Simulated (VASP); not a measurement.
# HO: 2 changes to a working input (hyperfine tensors)

HO, molecule in box, 2 atoms in the cell. PBE, hyperfine tensors; PAW potentials O, H (PBE set).

This input works:

INCAR:
```
ALGO = Normal
EDIFF = 1E-7
ENCUT = 600
GGA = PE
ISMEAR = 0
ISPIN = 2
LASPH = T
LCHARG = F
LHYPERFINE = T
LORBIT = 11
LREAL = F
LWAVE = F
MAGMOM = 0.5 0.5
NELM = 120
NGYROMAG = -5.7742 42.5775
NUPDOWN = 1
PREC = Accurate
SIGMA = 0.01
```

KPOINTS:
```
k-points
0
Gamma
  1 1 1
```

POSCAR:
```
HO
1.0
    9.0000000000      0.0000000000      0.0000000000
    0.0000000000      8.0000000000      0.0000000000
    0.0000000000      0.0000000000      8.0000000000
O H
1 1
Direct
    0.5564079800      0.4937245145      0.5010114048
    0.4468650200      0.4987544855      0.4994945952
```

Commands:
```
cat potpaw_PBE.64/O/POTCAR potpaw_PBE.64/H/POTCAR > POTCAR
mpirun -np 4 vasp_gam > vasp.out
```

Change A:

```
- EDIFF = 1e-07
+ EDIFF = 0.01
```

Change B:

```
- ENCUT = 600
+ ENCUT = 120
```

How does each of the changed runs end?

## Answer

- A: The run ends normally, but its results are wrong: isotropic part with core off by up to 19.1 MHz; largest dipolar value off by up to 4.3 MHz. Threshold far too loose.
- B: The electronic loop stops at its limit of 120 steps (NELM) without converging; the working input needs 62. Cutoff far too low.

The working inputs serve as the yardstick here. Their own meshes and cutoffs needn't be converged.

Timing: 4 timed runs behind this (inputs of 2 atoms; 1 unconverged or failed) lasted 7.5 s to 11 min of wall time each, on 4 MPI ranks of Intel Xeon 6975P-C (Granite Rapids). Of these: PBE relaxation, 11 min. The hosts were shared, so the times are rough.
